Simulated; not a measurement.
**Zn started on an O site and O started in the widest void in spinel ZnAl2O4, 57 atoms, charge +2**

How does the host give way around this defect, and what happens to the levels at the gap? The levels of theory are PBEsol and HSE06.

Program: an electronic-structure code, PAW, plane waves. These are calculated values, not measurements.

## Step 1: The system as built

57 atoms (9 Zn, 16 Al, 32 O); a = 8.091 Å, b = 8.091 Å, c = 8.091 Å, α = 90.00°, β = 90.00°, γ = 90.00°. All atoms were shaken off their sites by about 0.02 Å along each axis. Defect site 1: (0.486, 0.486, 0.264). Defect site 2: (0.615, 0.367, 0.836).

Plan of the steps: (2) PBEsol relaxation at the single k point (¼, ¼, ¼), on 8 threads of Arm Neoverse-V2; (3) HSE06 single point at the single k point (¼, ¼, ¼), on 8 threads of Arm Neoverse-V2.

## Step 2: Relaxation of the positions (PBEsol)

File in.yaml:

```yaml
crystal:
  lattice:
    - [8.090807, 0.000000, 0.000000]
    - [0.000000, 8.090807, 0.000000]
    - [0.000000, 0.000000, 8.090807]
  atoms:
    - { symbol: Zn, position: [0.872228, 0.371307, 0.373810] }
    - { symbol: Zn, position: [0.373486, 0.875408, 0.372692] }
    - { symbol: Zn, position: [0.375997, 0.374016, 0.880804] }
    - { symbol: Zn, position: [0.126143, 0.125770, 0.125814] }
    - { symbol: Zn, position: [0.877980, 0.876505, 0.875324] }
    - { symbol: Zn, position: [0.486463, 0.490223, 0.267332] }
    - { symbol: Zn, position: [0.620338, 0.624807, 0.123894] }
    - { symbol: Zn, position: [0.621231, 0.124147, 0.625388] }
    - { symbol: Zn, position: [0.120946, 0.626317, 0.625393] }
    - { symbol: Al, position: [0.501976, 0.001790, 0.999019] }
    - { symbol: Al, position: [0.748758, 0.252652, 0.001848] }
    - { symbol: Al, position: [0.750283, 0.002606, 0.248860] }
    - { symbol: Al, position: [0.997252, 0.505678, 0.002177] }
    - { symbol: Al, position: [0.251903, 0.754336, 0.999666] }
    - { symbol: Al, position: [0.006113, 0.998203, 0.500255] }
    - { symbol: Al, position: [0.498018, 0.501738, 0.502135] }
    - { symbol: Al, position: [0.251149, 0.252511, 0.501536] }
    - { symbol: Al, position: [0.248926, 0.498832, 0.253139] }
    - { symbol: Al, position: [0.495478, 0.250565, 0.254852] }
    - { symbol: Al, position: [0.753043, 0.753286, 0.500655] }
    - { symbol: Al, position: [0.249053, 0.002363, 0.751128] }
    - { symbol: Al, position: [0.749928, 0.504284, 0.752521] }
    - { symbol: Al, position: [0.002015, 0.751452, 0.255810] }
    - { symbol: Al, position: [0.998587, 0.252413, 0.751995] }
    - { symbol: Al, position: [0.499240, 0.749744, 0.749865] }
    - { symbol: O, position: [0.507735, 0.012612, 0.234972] }
    - { symbol: O, position: [0.736657, 0.236218, 0.234989] }
    - { symbol: O, position: [0.518284, 0.241968, 0.009463] }
    - { symbol: O, position: [0.741053, 0.011519, 0.015216] }
    - { symbol: O, position: [0.015802, 0.511213, 0.233511] }
    - { symbol: O, position: [0.239190, 0.734018, 0.236046] }
    - { symbol: O, position: [0.012385, 0.742143, 0.018577] }
    - { symbol: O, position: [0.239427, 0.513106, 0.013470] }
    - { symbol: O, position: [0.017201, 0.011548, 0.738448] }
    - { symbol: O, position: [0.238056, 0.239749, 0.740483] }
    - { symbol: O, position: [0.010200, 0.233791, 0.515642] }
    - { symbol: O, position: [0.233404, 0.015443, 0.517111] }
    - { symbol: O, position: [0.261961, 0.263604, 0.266256] }
    - { symbol: O, position: [0.484862, 0.266501, 0.487139] }
    - { symbol: O, position: [0.264166, 0.487708, 0.485368] }
    - { symbol: O, position: [0.516480, 0.515204, 0.738670] }
    - { symbol: O, position: [0.736765, 0.731832, 0.733630] }
    - { symbol: O, position: [0.515140, 0.736956, 0.513561] }
    - { symbol: O, position: [0.737203, 0.512198, 0.511656] }
    - { symbol: O, position: [0.760662, 0.762023, 0.262686] }
    - { symbol: O, position: [0.989680, 0.982933, 0.265775] }
    - { symbol: O, position: [0.982453, 0.766809, 0.485686] }
    - { symbol: O, position: [0.760967, 0.987639, 0.487603] }
    - { symbol: O, position: [0.760565, 0.262984, 0.762360] }
    - { symbol: O, position: [0.982148, 0.484661, 0.765993] }
    - { symbol: O, position: [0.986137, 0.257515, 0.987398] }
    - { symbol: O, position: [0.765148, 0.487428, 0.988563] }
    - { symbol: O, position: [0.265554, 0.767387, 0.767849] }
    - { symbol: O, position: [0.489016, 0.987970, 0.760882] }
    - { symbol: O, position: [0.485804, 0.765435, 0.983453] }
    - { symbol: O, position: [0.259801, 0.985398, 0.979109] }
    - { symbol: O, position: [0.611919, 0.364858, 0.835839] }
  symmetry: { detect: false }
kpoints:
  mp_grid: { grid: [1, 1, 1], shift: [0.25, 0.25, 0.25] }
hamiltonian:
  xc: pbesol
total_charge: 2
scf:
  occupations: { method: fermi_dirac, width: 0.01 }
relax:
  f_tol: 0.03
  max_steps: 80
  escape_saddle: false
  adjacent_minimum: "off"
output:
  forces: true
  eigenvalues: true
  populations: true
  charged_corrections: { epsilon: 8.5 }
```

Launch:

```
> dft run in.yaml --threads 8 --pin off --max-ram 13300MiB --runs-dir r --events-out ev --progress --plain
```

The runs that follow: Single point with HSE06.

**Question.** What will these runs give? Wanted: for each run, top filled to lowest empty.

As calculated:

| level | time | top filled to lowest empty (eV) |
| --- | --- | --- |
| PBEsol, relaxation | 92 s (8 CPU threads) | 3.89 |
| HSE06 | 2.5 min (8 CPU threads) | 5.13 |

```
     quantity                               value
   relaxation  12 recorded steps, 16.13 eV gained
largest shift                        1.47 Å (O57)
```

**What this shows.** The relaxation lowers the energy by 16.13 eV; the largest shift is 1.47 Å (O57). At the same k points, PBEsol gives a spacing 1.25 eV smaller than the 5.13 eV of HSE06. In a defect cell this spacing can involve defect levels, so it need not be the gap.
